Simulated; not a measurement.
A relaxation of cell and atoms of Mg3CdF8 on the sites of the fluorite structure (relaxed group Cmmm) with a PAW code, at the level PBE. The start is a rough guess from atomic radii.

```yaml
crystal:
  lattice:
    - [3.53610139, -5.00080254, 0.0]
    - [3.53610139, 5.00080254, 0.0]
    - [0.0, 0.0, 3.53610139]
  atoms:
    - { symbol: Mg, position: [0.0, 0.5, 0.0] }
    - { symbol: F, position: [0.375, 0.125, 0.5] }
    - { symbol: F, position: [0.125, 0.375, 0.5] }
    - { symbol: Mg, position: [0.5, 0.5, 0.5] }
    - { symbol: F, position: [0.875, 0.125, 0.0] }
    - { symbol: F, position: [0.625, 0.375, 0.0] }
    - { symbol: Cd, position: [0.0, 0.0, 0.5] }
    - { symbol: F, position: [0.375, 0.625, 0.0] }
    - { symbol: F, position: [0.125, 0.875, 0.0] }
    - { symbol: Mg, position: [0.5, 0.0, 0.0] }
    - { symbol: F, position: [0.875, 0.625, 0.5] }
    - { symbol: F, position: [0.625, 0.875, 0.5] }
kpoints:
  mp_grid: { grid: [4, 4, 6] }
hamiltonian:
  xc: pbe
scf:
  occupations: { method: fermi_dirac, width: 0.02 }
relax:
  f_tol: 0.005
  cell: {}
```

The trajectory has 9 recorded frames, each with positions in Å and forces in eV/Å. Some frames, the last among them, repeat a geometry solved again on a basis re-selected at its cell; pressure is positive in compression.

Step 1: energy 0.0 meV/atom from step 1, largest force component 1.892 eV/Å, pressure +12.37 GPa
```xyz
12
Lattice="3.5361 -5.0008 0.0000 3.5361 5.0008 0.0000 0.0000 0.0000 3.5361" Properties=species:S:1:pos:R:3:forces:R:3 pbc="T T T"
Mg    1.7681    2.5004    0.0000    0.0000    0.0000    0.0000
F     1.7681   -1.2502    1.7681    1.3418   -0.9343    0.0000
F     1.7681    1.2502    1.7681    1.3418    0.9343    0.0000
Mg    3.5361    0.0000    1.7681    0.0000    0.0000    0.0000
F     3.5361   -3.7506    0.0000    0.0000    1.8924    0.0000
F     3.5361   -1.2502    0.0000    0.0000    0.0139    0.0000
Cd    0.0000    0.0000    1.7681    0.0000    0.0000    0.0000
F     3.5361    1.2502    0.0000    0.0000   -0.0139    0.0000
F     3.5361    3.7506    0.0000    0.0000   -1.8924    0.0000
Mg    1.7681   -2.5004    0.0000    0.0000    0.0000    0.0000
F     5.3042   -1.2502    1.7681   -1.3418   -0.9343    0.0000
F     5.3042    1.2502    1.7681   -1.3418    0.9343    0.0000
```

Step 2: energy -64.3 meV/atom from step 1, largest force component 0.376 eV/Å, pressure +2.83 GPa
```xyz
12
Lattice="3.5953 -5.0850 0.0000 3.5953 5.0850 0.0000 0.0000 0.0000 3.5944" Properties=species:S:1:pos:R:3:forces:R:3 pbc="T T T"
Mg    1.7977    2.5425    0.0000    0.0000    0.0000    0.0000
F     1.8706   -1.3180    1.7972    0.2478    0.0085    0.0000
F     1.8706    1.3180    1.7972    0.2478   -0.0085    0.0000
Mg    3.5953    0.0000    1.7972    0.0000    0.0000    0.0000
F     3.5953   -3.7146    0.0000    0.0000    0.3756    0.0000
F     3.5953   -1.2669    0.0000    0.0000    0.2529    0.0000
Cd    0.0000    0.0000    1.7972    0.0000    0.0000    0.0000
F     3.5953    1.2669    0.0000    0.0000   -0.2529    0.0000
F     3.5953    3.7146    0.0000    0.0000   -0.3756    0.0000
Mg    1.7977   -2.5425    0.0000    0.0000    0.0000    0.0000
F     5.3201   -1.3180    1.7972   -0.2478    0.0085    0.0000
F     5.3201    1.3180    1.7972   -0.2478   -0.0085    0.0000
```

Step 3: energy -68.1 meV/atom from step 1, largest force component 0.139 eV/Å, pressure +0.53 GPa
```xyz
12
Lattice="3.6065 -5.1363 0.0000 3.6065 5.1363 0.0000 0.0000 0.0000 3.6040" Properties=species:S:1:pos:R:3:forces:R:3 pbc="T T T"
Mg    1.8033    2.5682    0.0000    0.0000    0.0000    0.0000
F     1.8940   -1.3300    1.8020    0.0221    0.0123    0.0000
F     1.8940    1.3300    1.8020    0.0221   -0.0123    0.0000
Mg    3.6065    0.0000    1.8020    0.0000    0.0000    0.0000
F     3.6065   -3.7227    0.0000    0.0000    0.1389    0.0000
F     3.6065   -1.2585    0.0000    0.0000    0.1250    0.0000
Cd    0.0000    0.0000    1.8020    0.0000    0.0000    0.0000
F     3.6065    1.2585    0.0000    0.0000   -0.1250    0.0000
F     3.6065    3.7227    0.0000    0.0000   -0.1389    0.0000
Mg    1.8033   -2.5682    0.0000    0.0000    0.0000    0.0000
F     5.3190   -1.3300    1.8020   -0.0221    0.0123    0.0000
F     5.3190    1.3300    1.8020   -0.0221   -0.0123    0.0000
```

**Question.** Estimate where the relaxation ends.

**Answer.**
Step 4: energy -68.4 meV/atom from step 1, largest force component 0.026 eV/Å, pressure -0.04 GPa
```xyz
12
Lattice="3.6108 -5.1419 0.0000 3.6108 5.1419 0.0000 0.0000 0.0000 3.6102" Properties=species:S:1:pos:R:3:forces:R:3 pbc="T T T"
Mg    1.8054    2.5709    0.0000    0.0000    0.0000    0.0000
F     1.8984   -1.3296    1.8051   -0.0246   -0.0012    0.0000
F     1.8984    1.3296    1.8051   -0.0246    0.0012    0.0000
Mg    3.6108    0.0000    1.8051    0.0000    0.0000    0.0000
F     3.6108   -3.7084    0.0000    0.0000    0.0262    0.0000
F     3.6108   -1.2432    0.0000    0.0000    0.0200    0.0000
Cd    0.0000    0.0000    1.8051    0.0000    0.0000    0.0000
F     3.6108    1.2432    0.0000    0.0000   -0.0200    0.0000
F     3.6108    3.7084    0.0000    0.0000   -0.0262    0.0000
Mg    1.8054   -2.5709    0.0000    0.0000    0.0000    0.0000
F     5.3233   -1.3296    1.8051    0.0246   -0.0012    0.0000
F     5.3233    1.3296    1.8051    0.0246    0.0012    0.0000
```

Step 5: energy -68.5 meV/atom from step 1, largest force component 0.002 eV/Å, pressure 0.00 GPa
```xyz
12
Lattice="3.6084 -5.1417 0.0000 3.6084 5.1417 0.0000 0.0000 0.0000 3.6115" Properties=species:S:1:pos:R:3:forces:R:3 pbc="T T T"
Mg    1.8042    2.5709    0.0000    0.0000    0.0000    0.0000
F     1.8933   -1.3298    1.8058    0.0017    0.0002    0.0000
F     1.8933    1.3298    1.8058    0.0017   -0.0002    0.0000
Mg    3.6084    0.0000    1.8058    0.0000    0.0000    0.0000
F     3.6084   -3.7028    0.0000    0.0000   -0.0001    0.0000
F     3.6084   -1.2391    0.0000    0.0000    0.0008    0.0000
Cd    0.0000    0.0000    1.8058    0.0000    0.0000    0.0000
F     3.6084    1.2391    0.0000    0.0000   -0.0008    0.0000
F     3.6084    3.7028    0.0000    0.0000    0.0001    0.0000
Mg    1.8042   -2.5709    0.0000    0.0000    0.0000    0.0000
F     5.3235   -1.3298    1.8058   -0.0017    0.0002    0.0000
F     5.3235    1.3298    1.8058   -0.0017   -0.0002    0.0000
```

Step 6: energy -74.1 meV/atom from step 1, largest force component 0.002 eV/Å, pressure +0.96 GPa
```xyz
12
Lattice="3.6084 -5.1417 0.0000 3.6084 5.1417 0.0000 0.0000 0.0000 3.6115" Properties=species:S:1:pos:R:3:forces:R:3 pbc="T T T"
Mg    1.8042    2.5709    0.0000    0.0000    0.0000    0.0000
F     1.8933   -1.3298    1.8058    0.0006    0.0018    0.0000
F     1.8933    1.3298    1.8058    0.0006   -0.0018    0.0000
Mg    3.6084    0.0000    1.8058    0.0000    0.0000    0.0000
F     3.6084   -3.7028    0.0000    0.0000   -0.0010    0.0000
F     3.6084   -1.2391    0.0000    0.0000    0.0009    0.0000
Cd    0.0000    0.0000    1.8058    0.0000    0.0000    0.0000
F     3.6084    1.2391    0.0000    0.0000   -0.0009    0.0000
F     3.6084    3.7028    0.0000    0.0000    0.0010    0.0000
Mg    1.8042   -2.5709    0.0000    0.0000    0.0000    0.0000
F     5.3235   -1.3298    1.8058   -0.0006    0.0018    0.0000
F     5.3235    1.3298    1.8058   -0.0006   -0.0018    0.0000
```

Step 7: energy -73.9 meV/atom from step 1, largest force component 0.005 eV/Å, pressure +0.08 GPa
```xyz
12
Lattice="3.6172 -5.1575 0.0000 3.6172 5.1575 0.0000 0.0000 0.0000 3.6216" Properties=species:S:1:pos:R:3:forces:R:3 pbc="T T T"
Mg    1.8086    2.5787    0.0000    0.0000    0.0000    0.0000
F     1.8967   -1.3331    1.8108    0.0030   -0.0027    0.0000
F     1.8967    1.3331    1.8108    0.0030    0.0027    0.0000
Mg    3.6172    0.0000    1.8108    0.0000    0.0000    0.0000
F     3.6172   -3.7155    0.0000    0.0000    0.0049    0.0000
F     3.6172   -1.2429    0.0000    0.0000   -0.0026    0.0000
Cd    0.0000    0.0000    1.8108    0.0000    0.0000    0.0000
F     3.6172    1.2429    0.0000    0.0000    0.0026    0.0000
F     3.6172    3.7155    0.0000    0.0000   -0.0049    0.0000
Mg    1.8086   -2.5787    0.0000    0.0000    0.0000    0.0000
F     5.3376   -1.3331    1.8108   -0.0030   -0.0027    0.0000
F     5.3376    1.3331    1.8108   -0.0030    0.0027    0.0000
```

Step 8: energy -73.9 meV/atom from step 1, largest force component 0.001 eV/Å, pressure 0.00 GPa
```xyz
12
Lattice="3.6177 -5.1592 0.0000 3.6177 5.1592 0.0000 0.0000 0.0000 3.6227" Properties=species:S:1:pos:R:3:forces:R:3 pbc="T T T"
Mg    1.8088    2.5796    0.0000    0.0000    0.0000    0.0000
F     1.8972   -1.3338    1.8114    0.0002    0.0007    0.0000
F     1.8972    1.3338    1.8114    0.0002   -0.0007    0.0000
Mg    3.6177    0.0000    1.8114    0.0000    0.0000    0.0000
F     3.6177   -3.7164    0.0000    0.0000    0.0001    0.0000
F     3.6177   -1.2434    0.0000    0.0000    0.0000    0.0000
Cd    0.0000    0.0000    1.8114    0.0000    0.0000    0.0000
F     3.6177    1.2434    0.0000    0.0000    0.0000    0.0000
F     3.6177    3.7164    0.0000    0.0000   -0.0001    0.0000
Mg    1.8088   -2.5796    0.0000    0.0000    0.0000    0.0000
F     5.3381   -1.3338    1.8114   -0.0002    0.0007    0.0000
F     5.3381    1.3338    1.8114   -0.0002   -0.0007    0.0000
```

Step 9: energy -74.4 meV/atom from step 1, largest force component 0.001 eV/Å, pressure +0.03 GPa
```xyz
12
Lattice="3.6177 -5.1592 0.0000 3.6177 5.1592 0.0000 0.0000 0.0000 3.6227" Properties=species:S:1:pos:R:3:forces:R:3 pbc="T T T"
Mg    1.8088    2.5796    0.0000    0.0000    0.0000    0.0000
F     1.8972   -1.3338    1.8114    0.0000    0.0007    0.0000
F     1.8972    1.3338    1.8114    0.0000   -0.0007    0.0000
Mg    3.6177    0.0000    1.8114    0.0000    0.0000    0.0000
F     3.6177   -3.7164    0.0000    0.0000    0.0000    0.0000
F     3.6177   -1.2434    0.0000    0.0000   -0.0001    0.0000
Cd    0.0000    0.0000    1.8114    0.0000    0.0000    0.0000
F     3.6177    1.2434    0.0000    0.0000    0.0001    0.0000
F     3.6177    3.7164    0.0000    0.0000    0.0000    0.0000
Mg    1.8088   -2.5796    0.0000    0.0000    0.0000    0.0000
F     5.3381   -1.3338    1.8114    0.0000    0.0007    0.0000
F     5.3381    1.3338    1.8114    0.0000   -0.0007    0.0000
```

The walk took 7 steps, besides SCFs solved again on a fresh basis, and changed the volume by +8.1 %. The last SCF, on a fresh basis, lies 74.4 meV an atom below the first. At the end: it is orthorhombic, Cmmm (No. 65); a = 7.235 Å, b = 10.318 Å, c = 3.623 Å in the conventional setting, 11.27 Å³ an atom. Mg has 8 F at 2.14–2.25 Å; F has 3 Mg at 2.18–2.20 Å and 1 Cd at 2.32 Å; Mg has 8 F at 2.18–2.20 Å; F has 2 Mg at 2.14 Å and 2 Cd at 2.32 Å; F has 4 Mg at 2.20–2.25 Å; Cd has 8 F at 2.32 Å.

Wall time 10 s on 1 × NVIDIA H100 80GB HBM3 with 2 threads of AMD EPYC 7R13 Processor (Zen 3) (shared host), load about 1.1 per core; peak host memory 1.3 GiB.

These are computed values for a spin-unpolarised cell that may be hypothetical; none is a measurement.
